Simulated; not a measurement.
# EuGa2 (AlB2 type): zero-pressure volume and bulk modulus with r²SCAN + D3(BJ)-ATM

An exercise on one series of results from a longer session: the logs are not shown, and one member is left open.

Program: an electronic-structure code. Level of theory: DFT r²SCAN + D3(BJ)-ATM with U = 4 eV on Eu 4f, scalar-relativistic, plane waves, PAW. These are calculated values, not measurements.

3 further runs of the same task are left out: 1 that didn't finish, 2 set aside as unsound or not needed.

## The starting structure

The structure is hexagonal, space group P6/mmm (No. 191). The conventional cell has a = 4.303 Å, b = 4.303 Å, c = 4.609 Å, α = 90.00°, β = 90.00°, γ = 120.00°. Eu (site symmetry 6/mmm) has 12 Ga at 3.39 Å as nearest neighbours. Ga (site symmetry -6m2) has 3 Ga at 2.48 Å as nearest neighbours.

Structure file:

```
CELL_PARAMETERS angstrom
4.30298 0.00000 0.00000
-2.15149 3.72649 0.00000
0.00000 0.00000 4.60871
ATOMIC_POSITIONS crystal
Eu 0.00000 0.00000 0.00000
Ga 0.33333 0.66667 0.50000
Ga 0.66667 0.33333 0.50000
```

At PBE+U (U_eff = 6 eV on Eu 4f), an earlier run found 1.39 GPa for this cell of 24.634 Å³/atom (8×8×6 mesh), a metal on this mesh, moments in the atoms' spheres Eu 6.97 μB.

Set-up of the first run:

File input.yaml:

```yaml
crystal:
  lattice:
    - [4.3029818104, 0.0, 0.0]
    - [-2.1514909052, 3.7264915598, 0.0]
    - [0.0, 0.0, 4.6087111285]
  atoms:
    - { symbol: Eu, position: [0.0, 0.0, 0.0], spin: 7.66 }
    - { symbol: Ga, position: [0.3333333333, 0.6666666667, 0.5] }
    - { symbol: Ga, position: [0.6666666667, 0.3333333333, 0.5] }
basis:
  ecutwfc: 500
  ecutrho_ratio: 4
kpoints:
  mp_grid: { grid: [8, 8, 6] }
hamiltonian:
  xc: r2scan
  dispersion: d3bjatm
  hubbard: { sites: [{ species: Eu, l: f, u_eff: 4.0 }] }
scf:
  occupations: { method: gaussian, width: 0.05 }
  lower_state_search: "off"
output:
  forces: true
  stress: true
  eigenvalues: true
  populations: true
magnetization:
  spin_polarized: true
relax:
  f_tol: 0.02
  max_steps: 40
  cell: { stress_tol: 0.2, fix: [volume] }
checkpoint:
  read: start.run
  write: ck
  compress: false
  write_wavefunctions: false
  write_every: 100000
```

start.run holds the state of a PBE+U run on this cell.

Started as:

```sh
$ dft run input.yaml --threads 4 --pin off --max-ram 6144MiB --backend cpu --events-out ev --progress --plain --runs-dir out
```

Among the steps run: At the given cell; Stepping to 24.535 Å³/atom; Stepping to 24.347 Å³/atom; Volume × 0.98 of the new zero; Volume × 1.02 of the new zero; Volume × 0.96 of the new zero; Volume × 1.04 of the new zero.

One table of the session follows, with a row left open; its other results are not shown here.

It belongs to the step «Energy and pressure against volume». 

```
volume (Å³/atom)  energy (meV/atom)  pressure (GPa)
          23.373               6.61            2.25
          23.860               1.62            1.09
          24.347               0.00            0.03
          24.834                  ?               ?
          25.321               5.54           -1.79
```

Estimate the missing values for volume (Å³/atom) = 24.834.

Worked estimate for «energy (meV/atom)». A straight line through the neighbours (24.347, 0.00) and (25.321, 5.54) gives 0.00 + (5.54 − 0.00) × (24.834 − 24.347) / (25.321 − 24.347) = 2.77; a parabola fitted to 3 rows on both sides gives 1.31.

The run gave: energy (meV/atom): 1.41; pressure (GPa): -0.94. In «energy (meV/atom)» the line misses by +1.36 and the parabola by -0.10.

Caveats from the session: Warnings in the runs' records: filled band counts differ across k points.

Run times: 8 of the runs behind this (inputs of 3 atoms) needed 12 to 39 s of wall time each (median 33 s), on 4 threads of Arm Neoverse V1. Among them: PBE+U fixed-volume relaxation, 12 s. The hosts were shared, so the times are rough. The program was a development build.
